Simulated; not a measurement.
A free-standing Janus 1T monolayer of SnFBr was relaxed with 4 functionals, cell and atoms free, the symmetry of the start kept (meshes: PBE 12×12×1, r2SCAN 6×6×1, PBEsol 6×6×1, LDA 6×6×1). The calculation is spin-unpolarised, and the structure need not be a phase that has been made.

The LDA result:
```
CELL_PARAMETERS angstrom
3.94988 0.00000 0.00000
-1.97494 3.42070 0.00000
0.00000 0.00000 29.08264
ATOMIC_POSITIONS crystal
Sn 0.00000 0.00000 0.32247
F 0.33333 0.66667 0.34617
Br 0.66667 0.33333 0.25975
```
Periodic in the plane only; c spans the vacuum.

In-plane lattice: a = 3.950 Å, b = 3.950 Å, γ = 120.0°; thickness between the outer nuclei 2.51 Å. Sn is surrounded by 3 F at 2.38 Å and 3 Br at 2.92 Å; F is surrounded by 3 Sn at 2.38 Å; Br is surrounded by 3 Sn at 2.92 Å.

**Question.** Order the functionals by the relaxed area, smallest first.
A. r2SCAN
B. PBEsol
C. PBE
D. LDA

**Answer.** D (4.50 Å²/atom), B (4.63 Å²/atom), A (4.76 Å²/atom), C (4.81 Å²/atom).

**Question.** How does the cell change with PBE?

**Answer.** a = 4.082 Å; the area differs by +6.8 % from LDA's. Sn has 3 F at 2.47 Å and 3 Br at 2.99 Å; F has 3 Sn at 2.47 Å; Br has 3 Sn at 2.99 Å.

**Question.** How does the cell change with r2SCAN?

**Answer.** a = 4.061 Å; the area differs by +5.7 % from LDA's. Sn is surrounded by 3 F at 2.43 Å and 3 Br at 2.97 Å; F is surrounded by 3 Sn at 2.43 Å; Br is surrounded by 3 Sn at 2.97 Å.

**Question.** Held at the r2SCAN cell, what mean stress do LDA and PBE find, and does its sign point to their own minimum?

**Answer.** Yes. LDA -1.62 N/m, and its relaxed area is -5.4 % from r2SCAN's; PBE +0.85 N/m, and its relaxed area is +1.0 % from r2SCAN's. Compression counts positive, so a positive stress asks for a larger cell.

Wall time of the runs with 3 atoms in the input: LDA single point, 11 s; PBE band structure, 16 s; PBEsol relaxation, 21 s; LDA relaxation, 30 s; r2SCAN relaxation, 54 s; PBE relaxation, 2.3 min. They ran on 4 threads of Intel Xeon at 2.5 GHz (Skylake/Cascade Lake). Launch command: `dft run input.yaml --threads 4 --pin off --max-ram 5529MiB --backend cpu --events-out ev --progress --plain --runs-dir out`. The times give a sense of scale, and aren't a controlled comparison. The hosts were shared, and the program was a development build.
